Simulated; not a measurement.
**Which arrangement of a defect in 4H-SiC is lowest?**

Calculated with an electronic-structure code (density functional theory, PAW, plane waves); no spin–orbit coupling unless a column names it. Supercell Si95BC96, charge −1, a = 12.312 Å, b = 15.994 Å, c = 10.076 Å, α = 90.00°, β = 90.00°, γ = 90.00°, the single k point (¼, ¼, ¼) without its symmetry partners. All starts hold the same atoms, so total energies compare directly. Each was relaxed with PBEsol in a fixed cell; other functionals are single points on PBEsol atoms.

Starts (places in fractions of the cell):
- start 1: B started on a Si site at (0.375, 0.500, 0.500) (k site)
- start 2: B started on a Si site at (0.500, 0.444, 0.250) (h site)

**Question.** Which start is likely to end lowest, and by about how much?

**Answer.** PBEsol: start 2, by 0.03 eV over the next; r²SCAN: start 2, by 0.04 eV over the next; HSE06: start 2, by 0.04 eV over the next.

```csv
start,PBEsol energy above the lowest (eV),r²SCAN energy above the lowest (eV),HSE06 energy above the lowest (eV),"moment (μB; PBEsol, HSE06)",nearest atoms at the end (Å)
start 1,0.03,0.04,0.04,0 (no spin),"C 1.75, C 1.75, C 1.75, C 1.75"
start 2,0.00,0.00,0.00,0 (no spin),"C 1.75, C 1.75, C 1.75, C 1.77"
```

The functionals agree on the lowest. The two lowest structures lie within 0.04 eV by HSE06, inside the errors of such a cell.

Nearest atoms count from the first placed atom, else from the first vacant site. Each end is a point of small forces, not tested as a minimum, and a lower structure may exist that no start reached.

Wall-clock times with 192 atoms in the input: r2SCAN single point (2 runs), 12 s each on one NVIDIA GB300 GPU, with 8 threads; PBEsol relaxation (2 runs), 14 to 15 s each on one NVIDIA GB300 GPU, with 8 threads; HSE06 single point (2 runs), 81 s to 1.9 min each on one NVIDIA GB200 or GB300 GPU, with 8 threads. They ran on one NVIDIA GB200 or GB300 GPU, with 8 threads of Arm Neoverse V2. This isn't a like-for-like benchmark. The hosts were shared, and the program was a development build.
